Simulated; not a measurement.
The calculation used an electronic-structure code, DFT PBE, scalar-relativistic, plane waves, PAW. Settings: cutoff 420 eV, Γ-centred meshes spaced at most about 0.3 Å⁻¹, and about 0.25 Å⁻¹ or finer for metals (2π included), Gaussian smearing. No spin polarisation.

Each guess is relaxed in cell and atoms at zero pressure, on a coarse mesh first where it starts far from rest and then on a converged one. The steps can't lower the symmetry of the start, but it can rise. Energies are static (0 K, no zero-point motion).

Two unrelaxed guesses for Si₂Br:

A.

```
CELL_PARAMETERS angstrom
0.00000 3.18112 3.18112
3.18112 0.00000 3.18112
3.18112 3.18112 0.00000
ATOMIC_POSITIONS crystal
Si 0.25000 0.25000 0.25000
Si 0.75000 0.75000 0.75000
Br 0.00000 0.00000 0.00000
```

B.

```
CELL_PARAMETERS angstrom
-3.61046 3.61046 3.13050
3.61046 -3.61046 3.13050
3.61046 3.61046 -3.13050
ATOMIC_POSITIONS crystal
Si 0.67040 0.17040 0.84080
Si 0.17040 0.32960 0.50000
Si 0.32960 0.82960 0.15920
Si 0.82960 0.67040 0.50000
Br 0.25000 0.25000 0.00000
Br 0.75000 0.75000 0.00000
```

Question: Where do they end, and which end is lower?

Answer: B ends lower, by 0.92 eV/atom. A: Fm-3m at 21.5 Å³/atom → Fm-3m (anti-fluorite type) at 23.8 Å³/atom; B: I4/mcm at 27.2 Å³/atom → P4/mmm at 21.6 Å³/atom. Counting Br atoms around Si (those within 1.25 times the shortest such distance or 1.15 times the sum of covalent radii; the shortest distance is added where it is long for a bond), the end of A has Si 4 from 2.9 Å and the end of B has Si 4 from 3.1 Å. The end of B holds Si–Si nets (shortest 2.50 Å); in the end of A the shortest Si–Si distance is 3.29 Å. End of A. Conventional cell: a = 6.588 Å. Around Si lie 4 Br at 2.85 Å and 6 Si at 3.29 Å; Br has 8 Si at 2.85 Å. End of B. Conventional cell: a = 3.536 Å, c = 5.175 Å. Around Si lie 4 Si at 2.50 Å and 4 Br at 3.13 Å; Br is surrounded by 8 Si at 3.13 Å and 4 Br at 3.54 Å.

Ends held by symmetry can be saddle points. Neither end is the lowest form computed: that has space group P2_1/m (No. 11) and lies 0.45 eV/atom below the better end. Even the lowest of the cells shown lies +0.40 eV/atom against the elements. In Fm-3m, P4/mmm an odd number of electrons in the primitive cell allows no gap without spin; a larger cell or a magnetic state could open one. Some structure types and database cells were kept out of the candidates from the start, so a known form may be missing.
